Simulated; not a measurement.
Level of theory: DFT PBE, scalar-relativistic, plane waves, PAW. All cells share a 420 eV cutoff and Γ-centred k meshes spaced about 0.3 Å⁻¹ or finer (0.25 for metals, 2π included). Collinear spin where magnetic atoms keep a moment.

All energies are static (0 K, no zero-point motion).

Compare these two cells of ScF, each relaxed at this level.

1. (ferromagnetic moments up to 0.3 μB)

```xyz
4
Lattice="1.6368 0.9450 7.4598 -1.6368 0.9450 7.4598 0.0000 -1.8900 7.4598" Properties=species:S:1:pos:R:3 pbc="T T T"
Sc    0.0000    0.0000   16.1999
Sc    0.0000    0.0000    6.1794
F     0.0000    0.0000    2.4130
F     0.0000    0.0000   19.9664
```

2. (no moments)

```xyz
4
Lattice="3.1708 0.0000 0.0000 0.0000 3.1708 0.0000 0.0000 0.0000 5.5892" Properties=species:S:1:pos:R:3 pbc="T T T"
Sc    0.0000    1.5854    1.1672
Sc    1.5854    0.0000    4.4220
F     0.0000    1.5854    3.5083
F     1.5854    0.0000    2.0810
```

**Question.** Which is lower in energy, and by how much?

**Answer.** Cell 1 is lower, by 126 meV/atom. Cell 1 has space group R-3m (No. 166), 17.3 Å³/atom and no gap on its mesh; cell 2 has space group P4/nmm (No. 129), 14.0 Å³/atom and no gap. Counting F atoms around Sc (those within 1.25 times the shortest such distance or 1.15 times the sum of covalent radii, 1.27 where that leaves under three), cell 1 has Sc 3 and cell 2 has Sc 5. Their magnetic states differ too, which can make part of the margin. In cell 1, around Sc lie 3 F at 2.20 Å; F has 3 Sc at 2.20 Å. In cell 2, Sc has 5 F at 2.34–2.42 Å; F is surrounded by 5 Sc at 2.34–2.42 Å and 4 F at 2.66 Å. Both come from trial cells of a structure search.

Weakly bound directions are ill-defined at this level, which has no dispersion term (R-3m), and this can change margins and order among such cells. The zero gap of P4/nmm may come from the functional, which often closes small gaps, or the cell may be a true semimetal. Another magnetic order may lie lower. Trial moments fell under 0.15 μB along the way in P4/nmm; another start might hold them. Cells relaxed within their symmetry can be saddle points.

Wall-clock times, where recorded: PBE single point (2 runs, 4 atoms), 7.5 to 7.7 s each on one thread; PBE cell relaxation (2 runs, 4 atoms), 50 s to 11 min each on one thread; PBE phonon run, 8.5 min on 3 threads. They ran on Intel Xeon Platinum 8375C (Ice Lake). Launch command of the longest: `dft run input.yaml --threads 1 --pin off --max-ram 2560MiB --backend cpu --events-out ev --progress --plain --runs-dir out`. This isn't a like-for-like benchmark. The hosts were shared, and the program was a development build.
